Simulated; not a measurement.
Method: DFT PBE, scalar-relativistic, plane waves, PAW. Settings: cutoff 420 eV, Γ-centred meshes spaced at most about 0.3 Å⁻¹, and about 0.25 Å⁻¹ or finer for metals (2π included), Gaussian smearing. No spin polarisation.

Each guess is relaxed in cell and atoms at zero pressure, on a coarse mesh first where it starts far from rest and then on a converged one. The steps can't lower the symmetry of the start, but it can rise. Energies are static (0 K, no zero-point motion).

Two unrelaxed guesses for HfTi₄Si:

A.

```xyz
6
Lattice="0.0000 3.5817 3.5817 3.5817 0.0000 3.5817 3.5817 3.5817 0.0000" Properties=species:S:1:pos:R:3 pbc="T T T"
Hf    1.7908    1.7908    1.7908
Ti    2.6913    4.4720    2.6913
Ti    2.6913    2.6913    4.4720
Ti    4.4720    4.4720    4.4720
Ti    4.4720    2.6913    2.6913
Si    0.0000    0.0000    0.0000
```

B.

```xyz
6
Lattice="0.0000 3.4681 3.4681 3.4681 0.0000 3.4681 3.4681 3.4681 0.0000" Properties=species:S:1:pos:R:3 pbc="T T T"
Hf    0.0000    0.0000    0.0000
Ti    2.6063    4.3300    4.3300
Ti    2.6063    2.6063    2.6063
Ti    4.3300    2.6063    4.3300
Ti    4.3300    4.3300    2.6063
Si    5.2022    5.2022    5.2022
```

Question: Where do they end, and which end is lower?

Answer: Both fall into one structure. A: F-43m at 15.3 Å³/atom → F-43m at 17.6 Å³/atom; B: F-43m at 13.9 Å³/atom → F-43m at 17.6 Å³/atom. Conventional cell: a = 7.501 Å. Hf has 12 Ti at 3.10 Å and 4 Si at 3.25 Å; Ti is surrounded by 6 Ti at 2.59–2.71 Å, 3 Hf at 3.10 Å and 3 Si at 3.12 Å; Si is surrounded by 12 Ti at 3.12 Å and 4 Hf at 3.25 Å.

```yaml
crystal:
  lattice:
    - [0.00000, 3.75048, 3.75048]
    - [3.75048, 0.00000, 3.75048]
    - [3.75048, 3.75048, 0.00000]
  atoms:
    - { symbol: Hf, position: [0.25000, 0.25000, 0.25000] }
    - { symbol: Ti, position: [0.62211, 0.62211, 0.13367] }
    - { symbol: Ti, position: [0.62211, 0.13367, 0.62211] }
    - { symbol: Ti, position: [0.13367, 0.62211, 0.62211] }
    - { symbol: Ti, position: [0.62211, 0.62211, 0.62211] }
    - { symbol: Si, position: [0.00000, 0.00000, 0.00000] }
```

Ends held by symmetry can be saddle points. This end isn't the lowest form computed: that has space group P6/mmm (No. 191) and lies 0.34 eV/atom below it. Even the lowest of the cells shown lies +0.17 eV/atom against the elements. Spin–orbit coupling, which can matter for Hf, is left out. Some types were kept out of the candidates beforehand, so the set may lack a known form.
